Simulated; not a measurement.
# TiS (P-6m2): reference runs

Reference runs on TiS: the cell as given.

All numbers are computed with an electronic-structure code; they aren't measurements. Logs are shortened: lines on timing, memory, paths and dates and some standing lists are left out, and cuts for length are marked.

**1. Starting point**

It takes space group P-6m2 (No. 187, hexagonal). The conventional cell has a = 3.609 Å, b = 3.609 Å, c = 3.522 Å, α = 90.00°, β = 90.00°, γ = 120.00°. Ti (site symmetry -6m2) has 6 S at 2.73 Å as nearest neighbours. Around S (site symmetry -6m2) lie 6 Ti at 2.73 Å.

The cell comes from a database or a generator and needn't be the stable form of this composition.

**2. Single point, PBE**

The input, input.yaml:

```yaml
crystal:
  lattice:
    - [3.60865777, 0.0, 0.0]
    - [-1.80432888, 3.1251893, 0.0]
    - [0.0, 0.0, 3.52187119]
  atoms:
    - { symbol: Ti, position: [0.0, 0.0, 0.0] }
    - { symbol: S, position: [0.6666666667, 0.3333333333, 0.5] }
kpoints:
  mp_grid: { grid: [9, 9, 8] }
scf:
  occupations: { method: fermi_dirac, width: 0.05 }
hamiltonian:
  xc: pbe
  pseudopotentials: { kind: all_electron, lapw: { basis_error: 0.001 } }
output:
  forces: true
  stress: true
  eigenvalues: true
  populations: true
```

Potentials or basis: all-electron LAPW, scalar-relativistic.

Run with:

```bash
dft run input.yaml --threads 1 --pin off --max-ram 3072MiB --backend cpu --events-out ev --progress --plain --runs-dir out
```

What it wrote:

```text
Warning: RAYON_NUM_THREADS=1 ignored (pool sized by the plan → 1); use --threads N
Ti: projections on atomic orbitals take those of the free atom 1s2 2s2 2p6 3s2 3p6 3d2 4s2, of charge +0.00 (hamiltonian.pseudopotentials.projection_atoms)
S: projections on atomic orbitals take those of the free atom 1s2 2s2 2p6 3s2 3p4, of charge +0.00 (hamiltonian.pseudopotentials.projection_atoms)
LAPW: plane waves up to 7.272 Å⁻¹, error target 1.0e-3 eV per atom; small_component_spin mean_spin; S in spheres of 1.218 Å, 14 of its electrons in bands, Dirac shells []; Ti in spheres of 1.510 Å, 12 of its electrons in bands, Dirac shells [] (how accurate: hamiltonian.pseudopotentials.lapw.basis_error, Limitations)
Engine: dft, aarch64-unknown-linux-gnu
Pseudopotentials: kind: all_electron
Pseudopotential: Ti, LAPW, valence charge 12, lapw/all_electron/scalar/gaussian/Ti, Koelling and Harmon's equation, gaussian nucleus
Pseudopotential: S, LAPW, valence charge 14, lapw/all_electron/scalar/gaussian/S, Koelling and Harmon's equation, gaussian nucleus
Functional definition: PBE
  parameter kappa = 0.804
  parameter beta = 0.06672455060314922
  exchange = pbe_x(kappa = kappa, mu = beta*pi^2/3)
  correlation = pbe_c(beta = beta)
Crystal: 2 atoms, lattice volume = 39.719 Å³
Basis set: ecut = 201.49806928833405 eV, 255 PW (Γ), exchange–correlation at level 2
Bands: 17, of which v1, the nominal top of the filled ones, is band 13 counted from 1 (12 counted from 0)
Symmetry: 12 space group operations
Space group: P-6m2 (ITA 187), of the structure as read, at distance tolerance 3.4e-5 Å
k-points: 60 of 648 (time reversal used)
Non-local potential: Ti, projectors of the file, none
Non-local potential: S, projectors of the file, none
Initial density: superposition of atomic densities (chi_scale 0.1, normalization cell, long waves kept (reshape's long-wave potential 0.00 eV rms))
Initial wavefunctions: plane waves of lowest kinetic energy (no species holds an atomic orbital)
Functional: x = pbe(κ = 0.804, μ = 0.2195149727645171), c = pbe(β = 0.06672455060314922)
iter 1 solved again at ethr=1.69e-3 eV; its pass at ethr=1.00e-1 eV (dr2=4.40e-1 eV) is discarded
SCF iter   1: F=—  HF=-34098.312536 eV  |F-HF|=—  |Δ(HF+E_count)|=         —  Δρ=2.64e-2  dr2=4.41e-1  ethr=1.69e-3  ⟨swp⟩=2.0  Hψ=7028  notcnv=0
preconditioner: auto → none  [metal: Δε(μ)=0.033 eV  Ē_g=7.171 eV  σ=0.050 eV  W_gap=0.16  n_scr=8 (ndim 8)  ℏωp=18.6 eV  f_vac=0.000  D(μ)=0.37/eV (n_scr^D=0)  sad-step TF]
SCF iter   2: F=—  HF=-34098.199463 eV  |F-HF|=—  |Δ(HF+E_count)|=   1.13e-1  Δρ=1.01e-2  dr2=5.52e-2  ethr=1.69e-3  ⟨swp⟩=3.0  Hψ=3510  notcnv=0
SCF iter   3: F=—  HF=-34098.118499 eV  |F-HF|=—  |Δ(HF+E_count)|=   8.10e-2  Δρ=6.81e-3  dr2=2.21e-2  ethr=2.12e-4  ⟨swp⟩=3.0  Hψ=3396  notcnv=0
iter 4 solved again at ethr=2.72e-6 eV; its pass at ethr=8.51e-5 eV (dr2=7.06e-4 eV) is discarded
SCF iter   4: F=—  HF=-34098.124648 eV  |F-HF|=—  |Δ(HF+E_count)|=         —  Δρ=1.05e-3  dr2=7.05e-4  ethr=2.72e-6  ⟨swp⟩=2.0  Hψ=5174  notcnv=0
the basis was enlarged: its passes take 573.9 KiB over the memory plan, 1 of 1 planned eigensolver slots
SCF iter   5: F=—  HF=-34098.123741 eV  |F-HF|=—  |Δ(HF+E_count)|=   9.06e-4  Δρ=1.64e-4  dr2=1.54e-5  ethr=2.71e-6  ⟨swp⟩=3.0  Hψ=3169  notcnv=0
SCF iter   6: F=—  HF=-34098.123742 eV  |F-HF|=—  |Δ(HF+E_count)|=   1.09e-6  Δρ=7.74e-5  dr2=4.33e-6  ethr=5.92e-8  ⟨swp⟩=3.0  Hψ=3310  notcnv=0
SCF iter   7: F=—  HF=-34098.123741 eV  |F-HF|=—  |Δ(HF+E_count)|=   1.37e-6  Δρ=1.87e-5  dr2=2.33e-7  ethr=1.67e-8  ⟨swp⟩=2.0  Hψ=3084  notcnv=0
SCF iter   8: F=-34098.123741 eV  HF=-34098.123741 eV  |F-HF|=7.79e-10  |Δ(HF+E_count)|=   6.91e-8  Δρ=1.28e-6  dr2=3.62e-10  ethr=8.95e-10  ⟨swp⟩=2.1  Hψ=3093  notcnv=0
SCF 1 converged in 8 iterations: F = -34098.123741 eV  dr2 = 3.62e-10
SCF converged after 8 iterations
Free energy (F): -34098.123741 eV
Harris-Foulkes:  -34098.123741 eV  (|F-HF|=7.79e-10)
Internal energy: -34098.118629 eV  (E = F + TS)
E sigma→0 (E₀):  -34098.121185 eV
Entropy (-TS):   -0.005112 eV (-2.556 meV/atom)
Fermi energy:    10.055304 eV
--- Per-component energies (eV) ---
  E_band       = -1432.166121
  E_kinetic    = 34353.595565
  E_xc         = -1843.687698
  E_electrostatic = -66608.026497  (all electrons and nuclei)
  E_smearing   = -0.005112  (= −TS)
  E_closure    = -0.000000  (closes the sum)
  E_atoms      = -34085.203492  (free atoms, spherical and without spin; not in F)
  Σ components = -34098.123741   (vs F -34098.123741, Δ=0.00e0)
  Basis errors (estimates in eV, not in F): energy 2.3e-4 per atom: plane waves 1.9e-4 (1.1e-4 summed), levels above the bands 3.7e-19, relativity 3.4e-8, radial functions 4.1e-5, core shells 6.0e-9; eigenvalues (radial functions only) 1.8e-6; not estimated: angular momenta, meshes, grids; target (lapw.basis_error) 1.0e-3; muffin-tin radii S 1.218 Å, Ti 1.510 Å
--- Forces (eV/Å), atoms counted from 1 ---
  atom   1  Ti     0.00000000    -0.00000000    -0.00000000
  atom   2  S     -0.00000000    -0.00000000     0.00000000
  max |Σ_I F_I| component: 1.85e-17 eV/Å
--- Stress (GPa, compression-positive) ---
      -20.008577      -0.000000      -0.000000
       -0.000000     -20.008577       0.000000
       -0.000000       0.000000     -24.245245
  P = ⅓ Tr σ = -21.4208 GPa (-214.208 kbar)
--- Band table (eV; the first three rows and the last of 60) ---
  k-point 0: bands = ["-196.4573", "-141.2475", "-141.2376", "-141.2376", "-47.7845", "-24.0758", "-23.9413", "-23.9413", "-4.2229", "7.2603", "7.2603", "7.4096", "8.6455", "10.8547", "10.8547", "11.6047", "11.6047"]
  k-point 1: bands = ["-196.4573", "-141.2475", "-141.2376", "-141.2376", "-47.7839", "-24.0843", "-23.9405", "-23.9405", "-4.1225", "6.4007", "7.3202", "7.3202", "9.2927", "10.5650", "10.5650", "11.7530", "11.7530"]
  k-point 2: bands = ["-196.4573", "-141.2475", "-141.2376", "-141.2376", "-47.7827", "-24.1046", "-23.9388", "-23.9388", "-3.8601", "4.9931", "7.4652", "7.4652", "10.0607", "10.1844", "10.1844", "11.7385", "11.7385"]
  k-point 59: bands = ["-196.4573", "-141.2475", "-141.2376", "-141.2376", "-47.7756", "-24.1194", "-23.9775", "-23.9733", "-2.7909", "4.9037", "5.0841", "5.8910", "9.9909", "11.2359", "11.2627", "12.0141", "12.7400"]
--- Löwdin populations: 2 sites ---
  site symbol       q [e]
     0     Ti     21.3435
     1      S     16.4970
  spilling = 0.004196 (of n_electrons = 38.000000)
```

populations.tsv:

```text
# site	symbol	l	j	q
# orbitals = lowdin
# n_electrons = 38.000000
# spilling = 0.004196
# projection_atom_Ti: 1s2 2s2 2p6 3s2 3p6 3d2 4s2
# projection_atom_S: 1s2 2s2 2p6 3s2 3p4
0	Ti	0_1S	-	1.999993
0	Ti	0_2S	-	1.999615
0	Ti	0_3S	-	1.988136
0	Ti	0_4S	-	0.529938
0	Ti	1_2P	-	5.999995
0	Ti	1_3P	-	5.997566
0	Ti	2_3D	-	2.828264
1	S	0_1S	-	1.999942
1	S	0_2S	-	1.995852
1	S	0_3S	-	1.775135
1	S	1_2P	-	5.999462
1	S	1_3P	-	4.726654
```

Wall time 24 s (1 thread of Arm Neoverse N1, shared host); peak memory 0.28 GiB.

What came out:

- Free energy: -34098.1237 eV
- Pressure: -21.4 GPa
- Band gap on the k mesh: none (metal or under the smearing width)
- Loewdin charges: Ti +0.66; S -0.50 e

Stress tensor (GPa, compression positive):
```
-20.01   0.00   0.00
  0.00 -20.01   0.00
  0.00   0.00 -24.25
```

Caveat: the atomic charges don't sum to the cell's charge; so large a pressure means that the cell lies far from this level's equilibrium, or that cutoff or potentials fall short.
